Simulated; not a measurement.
# LaP (zincblende): a single-point run

Aim: a sound single-point run of LaP (zincblende). The structure is shown as the input types it.

Method: DFT PBE, scalar-relativistic, plane waves, PAW.

2 further runs of the same task are left out: 2 that didn't finish.

## 1. The starting structure

Symmetry: F-43m, No. 216, cubic system. Conventional cell: a = 6.628 Å, b = 6.628 Å, c = 6.628 Å, α = 90.00°, β = 90.00°, γ = 90.00°. La (site symmetry -43m) has 4 P at 2.87 Å as nearest neighbours. Around P (site symmetry -43m) lie 4 La at 2.87 Å.

As a file:

```
CELL_PARAMETERS angstrom
0.00000 3.31378 3.31378
3.31378 0.00000 3.31378
3.31378 3.31378 0.00000
ATOMIC_POSITIONS crystal
La 0.00000 0.00000 0.00000
P 0.25000 0.25000 0.25000
```

## 2. Running it

The input, input.yaml:

```yaml
crystal:
  lattice:
    - [0.0, 3.3137789163, 3.3137789163]
    - [3.3137789163, 0.0, 3.3137789163]
    - [3.3137789163, 3.3137789163, 0.0]
  atoms:
    - { symbol: La, position: [0.0, 0.0, 0.0] }
    - { symbol: P, position: [0.25, 0.25, 0.25] }
basis:
  ecutwfc: 420
  ecutrho_ratio: 4
kpoints:
  mp_grid: { grid: [10, 10, 10] }
hamiltonian:
  xc: pbe
scf:
  occupations: { method: gaussian, width: 0.05 }
  max_iter: 60
output:
  forces: true
  stress: true
magnetization:
  spin_polarized: true
  initial_magnetization: 7
```

Command:

```bash
$ dft run input.yaml --threads 2 --pin off --max-ram 2662MiB --backend cpu --events-out ev --progress --plain --runs-dir out
```

**Question.** How will this run end, and is anything wrong with its input?

The program finished normally, with warnings (given moment on shells, seeded moment not kept). Its log warns: «where an SCF of this run starts from atoms to list the orders of its open shells, La (site 0, from 0) starts with 0.13 μB on its 4f shell and 0.87 μB on its 5d shell ...»

The suspect setting: magnetization.spin_polarized is true; magnetization.initial_magnetization is 7. The risk: unrealistic starting moment. The run ends with a total moment of 0.00 μB. It still converged here, which does not make the setting sound.

The test: delete magnetization.spin_polarized and magnetization.initial_magnetization (the default then holds).

Timing: of two timed runs behind this (inputs of 2 atoms), the shorter needed 1.9 s of wall time and the longer 8 s, on 2 threads of Arm Neoverse V2. Of these: PBE single point, 1.9 s. The hosts were shared, so the times are rough. The program was a development build.
